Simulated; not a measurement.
A run of the program is set up as follows.

File input.yaml:

```yaml
crystal:
  lattice:
    - [0.0, 2.2116319344, 2.25676728]
    - [2.2116319344, 0.0, 2.25676728]
    - [2.2116319344, 2.2116319344, 0.0]
  atoms:
    - { symbol: Al, position: [0.75, 0.75, 0.75] }
    - { symbol: Cu, position: [0.0, 0.0, 0.0] }
hamiltonian:
  xc: pbe
  pseudopotentials: { kind: paw }
kpoints:
  mp_grid: { grid: [10, 10, 10] }
scf:
  occupations: { method: fermi_dirac, width: 0.05 }
output:
  forces: true
  stress: true
  eigenvalues: true
```

Potentials or basis: built-in PAW.

The run is started by

```sh
$ dft run input.yaml --threads 2 --pin off --max-ram 5632MiB --backend cpu --events-out ev --progress --plain --runs-dir out
```

(1) What does it give for the pressure?

(2) Predict the band gap on the k mesh.

Answers

(1) 132.3 GPa.

(2) none (metal or under the smearing width).

Caveat: the cell as given lies far from equilibrium.

Run time: the PBE single point behind this (2 atoms in its input) took 1.5 s on 2 threads of Arm Neoverse V2, with a peak memory of 0.32 GiB. The host was shared with other jobs. The program was a development build.
